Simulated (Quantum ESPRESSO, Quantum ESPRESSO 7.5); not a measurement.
# RuAl(110), stepped through the number of layers

What law, if any, do the results for RuAl(110) follow against the number of layers?

Method: plane-wave DFT, PBE, GBRV ultrasoft pseudopotentials, in Quantum ESPRESSO 7.5.

The structure was built from a prototype and need not be the compound's stable phase.

### 1. The structure

Symmetry: Pm-3m, No. 221, cubic system. The conventional cell has a = 2.990 Å, b = 2.990 Å, c = 2.990 Å, α = 90.00°, β = 90.00°, γ = 90.00°. Ru has 8 Al at 2.59 Å nearest. Al has 8 Ru at 2.59 Å nearest. Farther neighbours are not listed.

Set-up: Symmetric 1×1 slabs with 16 Å of vacuum in the starting cell; the two outer layers of each face relax in a periodic cell and the inner ones are held; a run under open boundaries (ESM, bc1) then gives the work function. Cold smearing of 0.02 Ry, one mesh for all thicknesses. The slabs take the lattice constants of the bulk relaxed by the same program.

Members 5, 6 and 7 took the same steps and show in the table alone.

### 2. Variable-cell relaxation of the reference

The bulk crystal is relaxed in cell and atoms; the members are built on its lattice constants.

ref.vc.in reads:

```
&control
  prefix = 'ref.vc'
  outdir = './out'
  pseudo_dir = './pseudo'
  nstep = 40
  forc_conv_thr = 0.0003
  calculation = 'vc-relax'
/
&system
  ibrav = 0
  nat = 4
  ntyp = 2
  ecutwfc = 50
  ecutrho = 250
  occupations = 'smearing'
  smearing = 'mv'
  degauss = 0.02
/
&electrons
  conv_thr = 1e-09
  mixing_beta = 0.4
  electron_maxstep = 120
/
&ions
/
&cell
  press_conv_thr = 0.3
/
ATOMIC_SPECIES
  Ru  101.0700  ru_pbe_v1.2.uspp.F.UPF
  Al  26.9815  al_pbe_v1.uspp.F.UPF
CELL_PARAMETERS angstrom
  2.99000000000000 0.00000000000000 0.00000000000000
  0.00000000000000 4.22849855149556 0.00000000000000
  0.00000000000000 0.00000000000000 4.22849855149556
ATOMIC_POSITIONS crystal
  Ru  0.000000000000 0.000000000000 0.000000000000
  Al  0.500000000000 0.500000000000 0.000000000000
  Ru  0.000000000000 0.500000000000 0.500000000000
  Al  0.500000000000 0.000000000000 0.500000000000
K_POINTS automatic
  14 10 10 0 0 0
```

Started as:

```sh
$ OMP_NUM_THREADS=1 mpirun -n 8 pw.x -nk 8 -in ref.vc.in > ref.vc.out
```

The program printed:

```text
Program PWSCF v.7.5 starts
[citation notice left out]

     Parallel version (MPI & OpenMP), running on       8 processor cores
     Number of MPI processes:                 8
     Threads/MPI process:                     1

     MPI processes distributed on     1 nodes
[...]
Current dimensions of program PWSCF are:
     Max number of different atomic species (ntypx) = 10
     Max number of k-points (npk) =  40000
     Max angular momentum in pseudopotentials (lmaxx) =  4
     Found identity + (  0.0000 -0.5000 -0.5000) symmetry
     This is a supercell, fractional translations are disabled
     Message from routine setup:
     using ibrav=0 with symmetry is DISCOURAGED, use correct ibrav instead

     K-points division:     npool     =       8
     Subspace diagonalization in iterative solution of the eigenvalue problem:
     a serial algorithm will be used

     G-vector sticks info
     --------------------
     sticks:   dense  smooth     PW     G-vecs:    dense   smooth      PW
     Sum         901     715    225                24085    17205    2911

     Using Slab Decomposition

     bravais-lattice index     =            0
     lattice parameter (alat)  =       5.6503  a.u.
     unit-cell volume          =     360.7781 (a.u.)^3
     number of atoms/cell      =            4
     number of atomic types    =            2
     number of electrons       =        38.00
     number of Kohn-Sham states=           23
     kinetic-energy cutoff     =      50.0000  Ry
     charge density cutoff     =     250.0000  Ry
     scf convergence threshold =      1.0E-09
     mixing beta               =       0.4000
     number of iterations used =            8  plain     mixing
     energy convergence thresh.=      1.0E-04
     force convergence thresh. =      3.0E-04
     press convergence thresh. =      3.0E-01
     Exchange-correlation= SLA  PW   PBE  PBE
                           (   1   4   3   4   0   0   0)
     nstep                     =           40

     celldm(1)=   5.650281  celldm(2)=   0.000000  celldm(3)=   0.000000
     celldm(4)=   0.000000  celldm(5)=   0.000000  celldm(6)=   0.000000

     crystal axes: (cart. coord. in units of alat)
               a(1) = (   1.000000   0.000000   0.000000 )
               a(2) = (   0.000000   1.414214   0.000000 )
               a(3) = (   0.000000   0.000000   1.414214 )

     reciprocal axes: (cart. coord. in units 2 pi/alat)
               b(1) = (  1.000000  0.000000  0.000000 )
               b(2) = (  0.000000  0.707107  0.000000 )
               b(3) = (  0.000000  0.000000  0.707107 )

     PseudoPot. # 1 for Ru read from file:
     ./pseudo/ru_pbe_v1.2.uspp.F.UPF
     Pseudo is Ultrasoft + core correction, Zval = 16.0
     Generated by new atomic code, or converted to UPF format
     Using radial grid of  967 points,  6 beta functions with:
                l(1) =   0
                l(2) =   0
                l(3) =   1
                l(4) =   1
                l(5) =   2
                l(6) =   2
     Q(r) pseudized with  8 coefficients,  rinner =    1.300   1.300   1.300
                                                       1.300   1.300

     PseudoPot. # 2 for Al read from file:
     ./pseudo/al_pbe_v1.uspp.F.UPF
     Pseudo is Ultrasoft + core correction, Zval =  3.0
     Generated by new atomic code, or converted to UPF format
     Using radial grid of  893 points,  3 beta functions with:
                l(1) =   0
                l(2) =   1
                l(3) =   2
     Q(r) pseudized with  8 coefficients,  rinner =    0.900   0.900   0.900
                                                       0.900   0.900

     atomic species   valence    mass     pseudopotential
     Ru               16.00   101.07000     Ru( 1.00)
     Al                3.00    26.98150     Al( 1.00)

     16 Sym. Ops., with inversion, found

   Cartesian axes

     site n.     atom                  positions (alat units)
         1        Ru     tau(   1) = (   0.0000000   0.0000000   0.0000000  )
         2        Al     tau(   2) = (   0.5000000   0.7071068   0.0000000  )
         3        Ru     tau(   3) = (   0.0000000   0.7071068   0.7071068  )
         4        Al     tau(   4) = (   0.5000000   0.0000000   0.7071068  )

     number of k points=   168  Marzari-Vanderbilt smearing, width (Ry)=  0.0200

     Number of k-points >= 100: set verbosity='high' to print them.

     Dense  grid:    24085 G-vectors     FFT dimensions: (  30,  45,  45)

     Smooth grid:    17205 G-vectors     FFT dimensions: (  25,  36,  36)

     Estimated max dynamical RAM per process >      47.75 MB

     Estimated total dynamical RAM >     340.80 MB

     Initial potential from superposition of free atoms

     starting charge      35.9950, renormalised to      38.0000

     negative rho (up, down):  1.544E-01 0.000E+00
     Starting wfcs are   34 randomized atomic wfcs

     total cpu time spent up to now is        1.1 secs

     per-process dynamical memory:    43.3 Mb

     Self-consistent Calculation

     iteration #  1     ecut=    50.00 Ry     beta= 0.40
     Davidson diagonalization with overlap
     ethr =  1.00E-02,  avg # of iterations =  2.5

     negative rho (up, down):  1.545E-01 0.000E+00

     total cpu time spent up to now is        2.2 secs

     total energy              =    -400.85597907 Ry
     estimated scf accuracy    <       4.20142294 Ry

     iteration #  2     ecut=    50.00 Ry     beta= 0.40
[...]
negative rho (up, down):  1.527E-01 0.000E+00

[...]
total energy              =    -401.96996799 Ry
     estimated scf accuracy    <       0.90232216 Ry

     iteration #  3     ecut=    50.00 Ry     beta= 0.40
[...]
negative rho (up, down):  1.511E-01 0.000E+00

[...]
total energy              =    -402.11358522 Ry
     estimated scf accuracy    <       0.01880320 Ry

     iteration #  4     ecut=    50.00 Ry     beta= 0.40
[...]
negative rho (up, down):  1.516E-01 0.000E+00

[...]
total energy              =    -402.11654550 Ry
     estimated scf accuracy    <       0.00315600 Ry

     iteration #  5     ecut=    50.00 Ry     beta= 0.40
[...]
negative rho (up, down):  1.515E-01 0.000E+00

[...]
total energy              =    -402.11699223 Ry
     estimated scf accuracy    <       0.00081879 Ry

     iteration #  6     ecut=    50.00 Ry     beta= 0.40
[...]
Energy error            =      4.5E-04 Ry
     Gradient error          =      0.0E+00 Ry/Bohr
     Cell gradient error     =      2.1E+00 kbar

     number of scf cycles    =   2
     number of bfgs steps    =   1

     enthalpy           old  =    -402.1169665962 Ry
     enthalpy           new  =    -402.1174196447 Ry

     CASE: enthalpy          _new < enthalpy          _old

     new trust radius        =       0.0012895450 bohr
     new conv_thr            =            1.0E-11 Ry

     new unit-cell volume =    365.61815 a.u.^3 (    54.17902 Ang^3 )
     density =      7.84933 g/cm^3

CELL_PARAMETERS (angstrom)
   3.003842725   0.000000000   0.000000000
   0.000000000   4.246948350   0.000000000
   0.000000000   0.000000000   4.246948350

ATOMIC_POSITIONS (crystal)
Ru               0.0000000000        0.0000000000        0.0000000000
Al               0.5000000000        0.5000000000        0.0000000000
Ru               0.0000000000        0.5000000000        0.5000000000
Al               0.5000000000        0.0000000000        0.5000000000

[...]
NEW-OLD atomic charge density approx. for the potential
     New effective cutoffs (rho, wfc):  247.62   49.56

     negative rho (up, down):  1.501E-01 0.000E+00

     total cpu time spent up to now is       23.1 secs

     per-process dynamical memory:    60.0 Mb

     Self-consistent Calculation

     iteration #  1     ecut=    50.00 Ry     beta= 0.40
     Davidson diagonalization with overlap
     ethr =  1.00E-06,  avg # of iterations =  2.0

     Threshold (ethr) on eigenvalues was too large:
     Diagonalizing with lowered threshold

     Davidson diagonalization with overlap
     ethr =  7.86E-10,  avg # of iterations =  4.0

     negative rho (up, down):  1.501E-01 0.000E+00

     total cpu time spent up to now is       25.5 secs

     total energy              =    -402.11742166 Ry
     estimated scf accuracy    <       0.00000064 Ry

[...]
iteration #  7     ecut=    50.00 Ry     beta= 0.40
[...]
negative rho (up, down):  1.501E-01 0.000E+00

[...]
End of self-consistent calculation

     Number of k-points >= 100: set verbosity='high' to print the bands.

     the Fermi energy is    15.9872 ev

!    total energy              =    -402.11742186 Ry
     estimated scf accuracy    <          7.3E-12 Ry
     smearing contrib. (-TS)   =       0.00139802 Ry
     internal energy E=F+TS    =    -402.11881988 Ry

     The total energy is F=E-TS. E is the sum of the following terms:
     one-electron contribution =    -140.30984595 Ry
     hartree contribution      =      91.12078363 Ry
     xc contribution           =     -60.83955207 Ry
     ewald contribution        =    -292.09020550 Ry

     convergence has been achieved in   7 iterations

     negative rho (up, down):  1.501E-01 0.000E+00

     Forces acting on atoms (cartesian axes, Ry/au):

     atom    1 type  1   force =     0.00000000    0.00000000    0.00000000
     atom    2 type  2   force =     0.00000000    0.00000000    0.00000000
     atom    3 type  1   force =     0.00000000    0.00000000    0.00000000
     atom    4 type  2   force =     0.00000000    0.00000000    0.00000000

     Total force =     0.000000     Total SCF correction =     0.000000

     Computing stress (Cartesian axis) and pressure

     negative rho (up, down):  1.501E-01 0.000E+00
          total   stress  (Ry/bohr**3)                   (kbar)     P=       -0.00
   0.00000207   0.00000000   0.00000000            0.30        0.00        0.00
   0.00000000  -0.00000107   0.00000000            0.00       -0.16        0.00
   0.00000000   0.00000000  -0.00000107            0.00        0.00       -0.16

     Energy error            =      2.2E-06 Ry
     Gradient error          =      0.0E+00 Ry/Bohr
     Cell gradient error     =      3.0E-01 kbar

     number of scf cycles    =   3
     number of bfgs steps    =   2

     enthalpy           old  =    -402.1174196447 Ry
     enthalpy           new  =    -402.1174218581 Ry

     CASE: enthalpy          _new < enthalpy          _old

     new trust radius        =       0.0001914754 bohr
     new conv_thr            =            1.0E-11 Ry

     new unit-cell volume =    365.61340 a.u.^3 (    54.17832 Ang^3 )
     density =      7.84943 g/cm^3

CELL_PARAMETERS (angstrom)
   3.003993125   0.000000000   0.000000000
   0.000000000   4.246814422   0.000000000
   0.000000000   0.000000000   4.246814422

ATOMIC_POSITIONS (crystal)
Ru               0.0000000000        0.0000000000        0.0000000000
Al               0.5000000000        0.5000000000        0.0000000000
Ru               0.0000000000        0.5000000000        0.5000000000
Al               0.5000000000        0.0000000000        0.5000000000

[...]
NEW-OLD atomic charge density approx. for the potential
     New effective cutoffs (rho, wfc):  247.64   49.57

     negative rho (up, down):  1.501E-01 0.000E+00

     total cpu time spent up to now is       32.2 secs

     per-process dynamical memory:    60.0 Mb

[...]
!    total energy              =    -402.11742191 Ry
[...]
Total force =     0.000000     Total SCF correction =     0.000000
[...]
Self-consistent Calculation

     iteration #  1     ecut=    50.00 Ry     beta= 0.40
     Davidson diagonalization with overlap
     c_bands:  1 eigenvalues not converged
     c_bands:  1 eigenvalues not converged
     c_bands:  1 eigenvalues not converged
     ethr =  1.00E-06,  avg # of iterations = 13.5

     negative rho (up, down):  1.558E-01 0.000E+00

     total cpu time spent up to now is       43.6 secs

     total energy              =    -400.60688057 Ry
     estimated scf accuracy    <       4.67206017 Ry

[...]
iteration # 16     ecut=    50.00 Ry     beta= 0.40
[...]
negative rho (up, down):  1.501E-01 0.000E+00

[...]
End of self-consistent calculation

     Number of k-points >= 100: set verbosity='high' to print the bands.

     the Fermi energy is    15.9874 ev

!    total energy              =    -402.11742948 Ry
     estimated scf accuracy    <          3.4E-12 Ry
     smearing contrib. (-TS)   =       0.00139803 Ry
     internal energy E=F+TS    =    -402.11882752 Ry

     The total energy is F=E-TS. E is the sum of the following terms:
     one-electron contribution =    -140.30784204 Ry
     hartree contribution      =      91.12007534 Ry
     xc contribution           =     -60.83959222 Ry
     ewald contribution        =    -292.09146860 Ry

     convergence has been achieved in  16 iterations

     negative rho (up, down):  1.501E-01 0.000E+00

     Forces acting on atoms (cartesian axes, Ry/au):

     atom    1 type  1   force =     0.00000000    0.00000000    0.00000000
     atom    2 type  2   force =     0.00000000    0.00000000    0.00000000
     atom    3 type  1   force =     0.00000000    0.00000000    0.00000000
     atom    4 type  2   force =     0.00000000    0.00000000    0.00000000

     Total force =     0.000000     Total SCF correction =     0.000000

     Computing stress (Cartesian axis) and pressure

     negative rho (up, down):  1.501E-01 0.000E+00
          total   stress  (Ry/bohr**3)                   (kbar)     P=        0.02
   0.00000160   0.00000000   0.00000000            0.24        0.00        0.00
   0.00000000  -0.00000060   0.00000000            0.00       -0.09        0.00
   0.00000000   0.00000000  -0.00000060            0.00        0.00       -0.09

[...]
=------------------------------------------------------------------------------=
   JOB DONE.
=------------------------------------------------------------------------------=
```

It took 62 s on 8 MPI ranks of Arm Neoverse V2, shared host; peak memory 0.68 GiB.

The steps of the relaxation:

| step | energy less that of the first step (eV) | largest force (eV/Å) | volume (Å³) |
| --- | --- | --- | --- |
| 1 | 0.0000 | 0.0000 | 53.46 |
| 2 | -0.0062 | 0.0000 | 54.23 |
| 3 | -0.0062 | 0.0000 | 54.18 |
| 4 | -0.0062 | 0.0000 | 54.18 |
| 5 | -0.0063 | 0.0000 | 54.18 |

| cell as run | before | after | change |
| --- | --- | --- | --- |
| a (Å) | 2.990 | 3.004 | +0.5 % |
| b (Å) | 4.228 | 4.247 | +0.4 % |
| c (Å) | 4.228 | 4.247 | +0.4 % |
| volume (Å³/atom) | 13.37 | 13.54 | +1.3 % |

The relaxed structure:

```xyz
4
Lattice="3.0040 0.0000 0.0000 0.0000 4.2468 0.0000 0.0000 0.0000 4.2468" Properties=species:S:1:pos:R:3 pbc="T T T"
Ru    0.0000    0.0000    0.0000
Al    1.5020    2.1234    0.0000
Ru    0.0000    2.1234    2.1234
Al    1.5020    0.0000    2.1234
```

 The last row is no step: it is a fresh SCF in the final cell with a new plane-wave basis, -0 meV from the row before.

Numbers from this step:

```
free energy  : -5471.0863 eV
Fermi energy : 15.99 eV
```

(Part 1 of 7 ends here.)

[Logs are printed without paths, hosts, clocks, repeated set-up lines and the standing remarks that a program may print on its own settings, such as how far it seeks lower states.]

[Hosts, paths, dates, database ids (printed as entryN), source tags and the programs' standing remarks are cut or masked in the printed files.]

[Maps of the electrostatic potential energy from the unnamed code leave out the sawtooth potential of an applied field or a dipole correction, so their vacuum need not be flat; planar profiles and work functions include it.]
